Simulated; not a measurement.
A relaxed cell of ZrN is given with its symmetry left out. The cell was found from a structure generator's guess, not taken from experiment.

Method: DFT PBE, scalar-relativistic, plane waves, PAW. Cutoff 420 eV, Γ-centred mesh, Gaussian smearing, no spin polarisation.

```xyz
4
Lattice="2.9931 -1.7264 0.0000 2.9931 1.7264 0.0000 -1.6125 0.0000 8.2306" Properties=species:S:1:pos:R:3 pbc="T T T"
Zr    4.9822    0.0000    1.5953
Zr   -0.6086    0.0000    6.6353
N     1.3859    0.0000    6.1483
N     2.9877    0.0000    2.0823
```

Formation energies are uncorrected and refer to the elements' standard structures at the same level (N₂ as a molecule).

Problem. Find its symmetry and describe it.

Solution. C2/m (No. 12). Conventional cell: a = 5.986 Å, b = 3.453 Å, c = 8.387 Å, β = 101.1°. Zr is surrounded by 3 N at 2.05 Å; N has 3 Zr at 2.05 Å.

Problem. What is its formation energy per atom?

Solution. −1.00 eV/atom. Whether it is stable depends on the other phases of the system, which aren't compared here.

Problem. Is it a metal?

Solution. Yes, bands cross the Fermi level on the 16×16×6 mesh.

The last run used a 16×16×6 mesh (in the run's order of axes) for its 4-atom cell and Gaussian smearing of 0.10 eV. Weakly bound directions are ill-defined at this level, which has no dispersion term. A structure relaxed within its symmetry needn't be a true minimum.

Wall-clock times with 4 atoms in the input, where recorded: PBE single point (2 runs), 5.4 to 10 s each; PBE cell relaxation (2 runs), 3.6 to 6.8 min each. They ran on one thread of Arm Neoverse V1. The times give a sense of scale, and aren't a controlled comparison. The hosts were shared with other jobs. The program was a development build.
